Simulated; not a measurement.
## ZrO2: from a trial structure to a relaxed crystal

Computed with DFT PBE, scalar-relativistic, plane waves, PAW. Cutoff 420 eV, Γ-centred k mesh, Gaussian smearing, no spin polarisation in the final step.

The start is a random cell of ZrO2 with space group Pmmn (No. 59), drawn with lower limits on the distances.

```
Zr O
1.0
     3.89396    0.00000    0.00000
     0.00000    5.13521    0.00000
     0.00000    0.00000    4.60450
Zr O
2 4
Cartesian
  0.0000 0.0000 2.3022
  1.9470 2.5676 2.3022
  0.4867 2.5676 0.4223
  3.4072 2.5676 0.4223
  1.4602 0.0000 4.1822
  2.4337 0.0000 4.1822
```

Cell and atoms relax at zero pressure; the relaxation can't lower the symmetry of the start. After a coarse first stage the cell is made exact in the group found at 0.06 Å.

The zero of energy is the elements' standard structures at the same level (O₂ as a molecule); no fitted shifts are applied.

Question: Which crystal results?

Answer: It ends in Fm-3m (No. 225). The result has the fluorite structure. Conventional cell: a = 5.116 Å. Zr has 8 O at 2.22 Å; O has 4 Zr at 2.22 Å and 6 O at 2.56 Å.

```xyz
3
Lattice="0.0000 2.5578 2.5578 2.5578 0.0000 2.5578 2.5578 2.5578 0.0000" Properties=species:S:1:pos:R:3 pbc="T T T"
Zr    2.5578    2.5578    2.5578
O     3.8366    3.8366    3.8366
O     1.2789    1.2789    1.2789
```

Question: What are its volume, energy, density and gap?

Answer: The volume per atom is 11.16 Å³. The density is 6.11 g/cm³. The energy over the elements is -3.349 eV/atom. The gap on the 8×8×8 mesh is 3.32 eV.

The final run used a 8×8×8 mesh on its 3-atom cell and 0.02 eV smearing. A structure relaxed within its symmetry needn't be a true minimum.

Cost: 3 runs of about 2.8 core-minutes in all, on Intel Xeon Platinum 8259CL (Skylake/Cascade Lake) (shared hosts).